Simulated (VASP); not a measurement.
Cu2O:

```
Cu O
1.0
     0.00000    2.51141    2.51141
     2.51141    0.00000    2.51141
     2.51141    2.51141    0.00000
Cu O
2 1
Direct
  0.25000 0.25000 0.25000
  0.75000 0.75000 0.75000
  0.00000 0.00000 0.00000
```

The cell was built by a generator and needn't be a form met in nature.

| Quantity | Value |
| --- | --- |
| Program | VASP 6.6.1 |
| Task | relaxation of cell and atoms |
| Functional | PBEsol |
| Potentials or basis | VASP PAW PBE potentials, release 64 (Cu, O) |
| Cutoff | 600 eV |
| k mesh | 9 × 9 × 9 |
| Occupations | gaussian, width 0.05 eV |
| Spin | no spin polarisation |

At the start: pressure 4.6 GPa; volume 10.56 Å³/atom.

Where does the relaxation end?

Over 3 steps the energy falls by 4.1 meV/atom and the volume is 10.86 Å³/atom (+2.9 %); space group Fm-3m (No. 225, to 0.05 Å).

Step by step:
```csv
step,energy change (eV),largest force (eV/Å),pressure (GPa),volume (Å³)
1,0.0000,0.0000,4.57,31.68
2,-0.0094,0.0000,-1.97,33.08
3,-0.0123,0.0000,0.03,32.59
```

Final structure:
```
Cu O
1.0
     0.00000    2.53531    2.53531
     2.53531    0.00000    2.53531
     2.53531    2.53531    0.00000
Cu O
2 1
Direct
  0.25000 0.25000 0.25000
  0.75000 0.75000 0.75000
  0.00000 0.00000 0.00000
```

Caveat: the PAW data sets were made with another functional, which shifts forces and pressure a little; the run has no spin polarisation.

The PBEsol cell relaxation behind this (3 atoms in its input) took 48 s of wall time on one MPI rank of Intel Xeon Platinum 8488C (Sapphire Rapids). The command was `mpirun -np 1 vasp_std > vasp.out`. The host was shared with other jobs, which can slow a run.
